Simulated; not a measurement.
## CrWN₂ under compression: one row to predict

It was reached by relaxing an invented guess, and it needn't be the stable form of this composition.

The calculation used DFT PBE, scalar-relativistic, plane waves, PAW. Plane waves to 420 eV, an 8×14×8 mesh through Γ for the 8-atom cell and 0.10 eV Gaussian smearing; no spin polarisation.

```
Cr W N
1.0
     4.88200    0.00000    0.00000
     0.00000    2.79518    0.00000
    -0.02101    0.00000    5.42997
Cr W N
2 2 4
Direct
  0.77770 0.75000 0.49793
  0.22230 0.25000 0.50207
  0.74156 0.75000 0.99858
  0.25844 0.25000 0.00142
  0.08267 0.75000 0.25966
  0.58495 0.25000 0.27437
  0.91733 0.25000 0.74034
  0.41505 0.75000 0.72563
```

The cell was set to several volumes, with shape and atoms relaxed at each where symmetry leaves them free. Pressure is positive in compression, and energies count from the lowest row. No row has a gap on its mesh.

| row | V (Å³/atom) | P (GPa) | ΔE (meV/atom) |
| --- | --- | --- | --- |
| 1 | 8.151 | 59.03 | 181.3 |
| 2 | 8.429 | 40.32 | 95.6 |
| 3 | 8.706 | ? | ? |
| 4 | 8.984 | 11.18 | 9.3 |
| 5 | 9.262 | 0.00 | 0.0 |
| 6 | 9.540 | -9.27 | 8.4 |
| 7 | 9.818 | -16.69 | 31.2 |

Question: Find B = −V·ΔP/ΔV from rows 4 and 6 and from rows 1 and 2, and from the two its slope B′ and its value B0 at zero pressure.

Answer: Rows 4 and 6 give −(8.984 + 9.540)/2 × (-9.27 − (11.18))/(9.540 − 8.984) = 340.7 GPa at a mean pressure of 0.96 GPa. Rows 1 and 2 give −(8.151 + 8.429)/2 × (40.32 − (59.03))/(8.429 − 8.151) = 557.9 GPa at a mean pressure of 49.67 GPa. So B′ = (557.9 − 340.7)/(49.67 − (0.96)) = 4.46 and B0 = 340.7 − 4.46 × (0.96) = 336.4 GPa. A third-order Birch–Murnaghan fit to all the energies gives B0 = 338.1 GPa and B′ = 4.9.

Question: Estimate the pressure and energy of row 3.

Answer: From row 5, V0 = 9.262 × (1 + (0.00)/336.4) = 9.262 Å³/atom. Murnaghan's form P = (B0/B′)·[(V0/V)^B′ − 1] gives (336.4/4.46) × [(9.262/8.706)^4.46 − 1] = 23.98 GPa; the computed pressure is 24.52 GPa, so the estimate is off by -0.54 GPa. The work of compression from row 4, with the mean of the two pressures, gives ΔE = 9.3 + (23.98 + 11.18)/2 × (8.984 − 8.706)/160.2 × 1000 = 39.8 meV/atom (1 eV/Å³ = 160.2 GPa); the computed value is 39.9 meV/atom.

Spin–orbit coupling, which can matter for W, is left out. Trial moments died out on the coarse mesh, so the last step has no spin; another magnetic start might hold. All volumes keep the k mesh of the relaxed cell. This cell was reached by moving the atoms of another relaxed cell at random and relaxing again, last within the group found; it had no such test of its own.

Wall time of the runs with 8 atoms in the input, where recorded: PBE single point (3 runs), 5.1 to 20 s each; PBE fixed-volume relaxation (6 runs), 2.1 to 3 min each; PBE cell relaxation, 3 min. They ran on 4 threads of Arm Neoverse N1. Launch command: `dft run input.yaml --threads 4 --pin off --max-ram 8192MiB --backend cpu --events-out ev --progress --plain --runs-dir out`. This isn't a like-for-like benchmark. The hosts were shared, so the times are rough. The program was a development build.
